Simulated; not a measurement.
Crystal: CoTe2.

```xyz
3
Lattice="3.8491 0.0000 0.0000 -1.9245 3.3334 0.0000 0.0000 0.0000 6.2093" Properties=species:S:1:pos:R:3 pbc="T T T"
Co    0.0000    0.0000    0.0000
Te    0.0000    2.2223    1.5648
Te    1.9245    1.1111    4.6446
```

Measurements of this composition are mostly on another form, of space group No. 58.

Base run:

- Program: an electronic-structure code
- Functional: r2SCAN
- Potentials or basis: built-in PAW
- Cutoff: 500 eV (not typed: the program's choice for these potentials)
- k mesh: 6 × 6 × 3
- Occupations: gaussian, width 0.05 eV
- Spin: no spin polarisation
- Hubbard terms: Co d U = 8 eV

Its results: band gap on the k mesh none (metal or under the smearing width); pressure -7.6 GPa; largest force 1.392 eV/Å.

Q: The run is repeated on the same cell with these changes: spin from no spin polarisation to collinear spin, ferromagnetic start; hubbard terms from Co d U = 8 eV to Co d U = 6 eV. What comes out?

A: Band gap on the k mesh none (metal or under the smearing width); pressure 1.5 GPa; net moment 1.46 μB per cell; site moments Co +2.47; Te -0.30 μB; largest force 0.068 eV/Å.

Several settings changed at once, so the effect can't be laid on one alone.

Caveats: the PAW data sets come from PBE, with cores solved anew for the run's functional, which leaves a small shift of forces and pressure; the U is typed as a test and isn't derived for this compound; U without spin polarisation on a metal has little footing (some runs); forces of over 1 eV/Å show positions far from the minimum, so gaps and moduli don't describe the material at rest (some runs); the magnetic or orbital state may not be the lowest (some runs); a cell with one magnetic atom can't hold antiferromagnetic order, which such compounds often take (some runs).

Time and hardware: of two timed runs behind this (r2SCAN+U single point; inputs of 3 atoms), the shorter needed 6.5 s of wall time and the longer 93 s, on 2 threads of Arm Neoverse V1. Launch command: `dft run input.yaml --threads 2 --pin off --max-ram 5632MiB --backend cpu --events-out ev --progress --plain --runs-dir out`. The hosts were shared, and the program was a development build.
